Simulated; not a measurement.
A crystal relaxed with r2SCAN in a plane-wave code has space group Cm (No. 8) and a = 12.950 Å, b = 3.529 Å, c = 6.086 Å, β = 117.2°.

```tsv
atom	site	x	y	z
N	2a	0.9915	0.0000	0.6574
N	2a	0.7586	0.5000	0.5940
Xx	2a	0.8157	0.0000	0.5021
Xx	2a	0.5800	0.5000	0.4477
P	2a	0.5082	0.0000	0.1848
P	2a	0.7413	0.0000	0.0692
Xx	2a	0.8115	0.5000	0.9505
Xx	2a	0.5433	0.0000	0.8442
```

With r2SCAN the gap is 0.15 eV and direct, at Γ. HSE06 gives a direct gap of 0.65 eV at Γ. With PBE the valence top at Γ–M₂ (0.10 of the way from Γ) and the conduction bottom at Γ reach the same energy, so the least gap is zero; the least direct gap is 0.03 eV. Meshes: r2SCAN 8×8×6, HSE06 4×4×4, PBE 8×8×6.

Problem. Which element is Xx?
A. Tl
B. Al
C. In
D. Ga

Solution. D. Xx is Ga: Ga2PN as one 8-atom ordering (Cm) on the wurtzite lattice. N is surrounded by 4 Ga at 2.03–2.07 Å; N is surrounded by 4 Ga at 1.95–2.09 Å; Ga is surrounded by 3 N at 2.03–2.09 Å and 1 P at 2.36 Å; Ga is surrounded by 2 N at 2.06–2.07 Å and 2 P at 2.28 Å; P is surrounded by 4 Ga at 2.28–2.32 Å; P is surrounded by 4 Ga at 2.25–2.36 Å; Ga is surrounded by 1 N at 1.95 Å and 3 P at 2.25–2.28 Å; Ga is surrounded by 2 N at 2.04 Å and 2 P at 2.29–2.32 Å.

No spin polarisation and no zero-point or thermal motion; the cell was built from a prototype and may be hypothetical.

Gaps or overlaps of about a tenth of an eV are at the limit of these meshes: between the points read a gap can be smaller or closed.

The meshes of the hybrids are coarse, so their gaps aren't converged to the digits shown.

Wall times with 8 atoms in the input: PBE band structure, 11 s; r2SCAN single point, 20 s; r2SCAN relaxation, 35 s; PBE relaxation, 55 s; HSE06 single point, 1.9 min. They ran on 4 threads of Intel Xeon 6975P-C (Granite Rapids). Launch command: `dft run input.yaml --threads 4 --pin off --max-ram 6451MiB --backend cpu --events-out ev --progress --plain --runs-dir out`. Each time covers all that its run computed. The hosts were shared, and the program was a development build.
